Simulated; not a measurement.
Structure search for ScAl₃P₂

Method: DFT PBE, scalar-relativistic, plane waves, PAW. Settings: cutoff 420 eV, Γ-centred meshes spaced at most about 0.3 Å⁻¹, and about 0.25 Å⁻¹ or finer for metals (2π included), Gaussian smearing. No spin polarisation.

The zero of energy is the elements' standard structures at the same level; no fitted shifts are applied. The references include black phosphorus.

Temperature and zero-point effects are left out. Larger cells and other orderings weren't all tried, so the list isn't exhaustive. The reference form of P is held partly by dispersion forces, which this level lacks.

Invented guesses were relaxed alike, and ends that match in structure were merged. ΔE counts from the first row. Coordination counts P atoms around Al and Sc (those within 1.25 times the shortest such distance or 1.15 times the sum of covalent radii, 1.27 where that leaves under three; a plus sign parts nearer from farther groups; the shortest distance is added where it exceeds 1.18 times the sum of covalent radii; a slash parts the counts of unlike sites). The ends were matched against large subsets of the Crystallography Open Database and the Materials Project, so a missing match doesn't prove that a structure is unreported.

| # | reached from | type and space group | atoms | Å³/atom | coordination | ΔE (meV/atom) | gap on mesh (eV) | in databases |
| --- | --- | --- | --- | --- | --- | --- | --- | --- |
| 1 | Mn3CoAs2 type (P-4m2) | P-4m2 (No. 115) | 6 | 16.6 | Sc 4, Al 4 from 2.8 Å/1+4 | 0 | 0.00 | no match |
| 2 | a relaxed cell, shaken at random and relaxed again | Fmm2 (No. 42) | 6 | 17.8 | Sc 4, Al 2+2/4 from 2.7 Å | 19 | 0.00 | no match |
| 3 | random cell | P4mm (No. 99) | 6 | 20.0 | Sc 4, Al 2/4 | 204 | 0.00 | no match |
| 4 | NdSi2Rh3 type (P6/mmm) | P6/mmm (No. 191) | 6 | 17.0 | Sc 6, Al 4 | 228 | 0.00 | no match |
| 5 | random cell | P4/mmm (No. 123) | 6 | 20.8 | Sc 8 from 3.6 Å, Al 4 from 2.9 Å/8 from 3.8 Å | 749 | 0.00 | no match |
| 6 | random cell | P4/mmm (No. 123) | 6 | 23.1 | Sc 8 from 3.6 Å, Al 2/8 from 3.6 Å | 899 | 0.00 | no match |

The lowest: Space group P-4m2 (No. 115), tetragonal, a = 3.867 Å, c = 6.656 Å. Around Sc lie 4 Al at 2.73 Å, 4 P at 2.81 Å and 4 Al at 2.93 Å; around Al on a site of symmetry -4m2 lie 4 Sc at 2.73 Å, 4 P at 2.81 Å and 4 Al at 2.93 Å; Al on a site of symmetry 2mm is surrounded by 1 P at 2.41 Å, 4 P at 2.74 Å, 2 Al at 2.93 Å and 2 Sc at 2.93 Å; P is surrounded by 1 Al at 2.41 Å, 6 Al at 2.74–2.81 Å and 2 Sc at 2.81 Å. Its energy over the elements is −0.42 eV/atom. Whether it is stable depends on the other phases of the system, which aren't compared here. An observed structure of this formula, if there is one, may be missing.

Space group P-4m2 (No. 115). a = 3.867 Å, b = 3.867 Å, c = 6.656 Å, α = 90.00°, β = 90.00°, γ = 90.00°
```csv
atom,site,symmetry,x,y,z
Sc,1b,-4m2,0.5000,0.5000,0.0000
Al,1a,-4m2,0.0000,0.0000,0.0000
Al,2g,2mm.,0.5000,0.0000,0.6684
P,2g,2mm.,0.5000,0.0000,0.3069
```

The second: Space group Fmm2 (No. 42), orthorhombic, a = 6.882 Å, b = 7.803 Å, c = 7.941 Å. Sc is surrounded by 4 P at 2.62 Å and 5 Al at 2.86–2.92 Å; Al on a site of symmetry m has 2 P at 2.56 Å, 2 P at 2.81 Å, 3 Al at 2.85–2.91 Å and 2 Sc at 2.86–2.89 Å; Al on a site of symmetry mm2 is surrounded by 4 P at 2.70 Å, 4 Al at 2.86–2.91 Å and 1 Sc at 2.92 Å; around P lie 6 Al at 2.56–2.81 Å and 2 Sc at 2.62 Å. Counting P atoms around Al and Sc, the first has Sc 4, Al 4 from 2.8 Å/1+4 and the second has Sc 4, Al 2+2/4 from 2.7 Å. Shaken at random and relaxed again, row 3 falls into row 2, 186 meV/atom lower, so it is a saddle point or a shallow minimum. Cells without such a test can be saddle points.

```xyz
6
Lattice="0.0000 3.9015 3.9705 3.4412 0.0000 3.9705 3.4412 3.9015 0.0000" Properties=species:S:1:pos:R:3 pbc="T T T"
Sc    3.4412    3.9015    5.9637
Al    3.4412    5.3250    3.4830
Al    3.4412    2.4781    3.4830
Al    3.4412    3.9015    0.9430
P     1.7206    1.9508    1.6648
P     5.1618    5.8523    5.6352
```

Some types were kept out of the candidates beforehand, so the set may lack a known form.
